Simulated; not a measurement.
Two free-standing sheets computed with a PAW code: CdF2 (2H monolayer, relaxed with r2SCAN, a = 3.284 Å); ZrO2 (1T monolayer, relaxed with r2SCAN, a = 3.266 Å). These are one-electron levels of isolated sheets against the vacuum level; interface dipoles and quasiparticle corrections are left out. All cells are spin-unpolarised, without nuclear motion, and some may be hypothetical.

```tsv
level	CdF2 valence top (eV)	CdF2 conduction bottom (eV)	ZrO2 valence top (eV)	ZrO2 conduction bottom (eV)
PBE	-9.67	-6.58	-7.79	-3.32
r2SCAN	-10.17	-6.52	-8.17	-3.19
HSE06	-11.25	-6.20	-8.92	-2.79
PBE0	-11.67	-5.85	-9.32	-2.42
```

**Work out the band offsets of the pair with HSE06.** Valence offset: -8.92 − (-11.25) = 2.33 eV, with ZrO2 on top. Conduction offset: |-6.20 − (-2.79)| = 3.41 eV, with CdF2 lower.

**Which type of alignment is that, and where do carriers collect?** Type II: holes collect in ZrO2 and electrons in CdF2, across an interlayer gap of -6.20 − (-8.92) = 2.72 eV. All levels in the table give this type.

**What is the lattice mismatch?** (3.266 − 3.284)/3.284 = -0.5 %, small enough for a commensurate stack with little strain.

**Do the edges of ZrO2 straddle the water redox levels at pH 0, −4.44 and −5.67 eV?** The conduction bottom, -2.79 eV, lies 1.65 eV above H⁺/H₂, and the valence top, -8.92 eV, 3.25 eV below O₂/H₂O: yes, before overpotentials and solvation.

The runs are scalar-relativistic, without spin-orbit coupling.

Where an edge lies off the special points, it is a point of the mesh or the k point where a search put PBE's edge or least direct gap, reused for the other functionals, whose own edges may lie a little apart; PBE's own value is read along its path and can be a few hundredths of an eV high.

The meshes of the hybrids are coarse, so their gaps aren't converged to the digits shown.

For some runs the program warns that the potential is rough where the density is thin, which bears on empty states near the vacuum.

Wall time of the runs with 3 atoms in the input, where recorded: PBE band structure, 6.8 s on 2 threads; r2SCAN relaxation, 10 s on one NVIDIA H100 GPU, with 2 threads; r2SCAN single point, 13 s on 2 threads; PBE relaxation, 32 s on one NVIDIA H100 GPU, with 2 threads; HSE06 single point, 34 s on one NVIDIA H100 GPU, with 2 threads; PBE0 single point, 39 s on one NVIDIA H100 GPU, with 2 threads. They ran on 2 threads of AMD EPYC 7R13 (Zen 3), plus one NVIDIA H100 GPU for 4 of the runs. The times give a sense of scale, and aren't a controlled comparison. The hosts were shared, so the times are rough. The program was a development build.
